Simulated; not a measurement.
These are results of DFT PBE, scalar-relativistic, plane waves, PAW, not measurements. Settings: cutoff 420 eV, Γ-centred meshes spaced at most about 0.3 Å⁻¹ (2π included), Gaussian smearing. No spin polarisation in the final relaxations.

Temperature and zero-point effects are left out. All come from trial cells, and lower structures may exist. The sheets are periodic along a and b; c holds vacuum.

**Question.** Which of these relaxed structures of HgS is the lowest in energy?
A.

```
Hg S
1.0
     4.26811    0.01788    0.00000
    -2.11856    3.70631    0.00000
     0.00000    0.00000   27.04853
Hg S
1 1
Direct
  0.28921 0.10341 0.29566
  0.95254 0.44028 0.29587
```

B.

```
Hg S
1.0
     7.66024   -0.29788    0.00000
    -2.05072    3.54109    0.00000
     0.00000    0.00000   28.39476
Hg S
2 2
Cartesian
  0.9376 0.3627 8.2651
  4.7697 0.2104 7.7349
  2.7031 1.3782 6.8770
  6.5320 1.2314 9.1230
```

**Answer.** B. It has layer group pm2_1n (No. 32); the next, A, with layer group cm2m (No. 35), lies 59 meV/atom higher. Counting S atoms around Hg (those within 1.25 times the shortest such distance or 1.15 times the sum of covalent radii), the lowest and the next both have Hg 3.

These runs have no spin–orbit coupling, which can matter for Hg. Cells relaxed within their symmetry can be saddle points. The pm2_1n cell of HgS came from shaking the cm2m one. Some structure types and database cells were kept out of the candidates from the start, so a known form may be missing.

Time and hardware: of two of the runs behind this (PBE cell relaxation; inputs of 2 to 4 atoms), the shorter took 4.5 min of wall time and the longer 5.3 min, on one thread of Arm Neoverse V1. Launch command: `dft run input.yaml --threads 1 --pin off --max-ram 2560MiB --backend cpu --events-out ev --progress --plain --runs-dir out`. The hosts were shared, so the times are rough. The program was a development build.
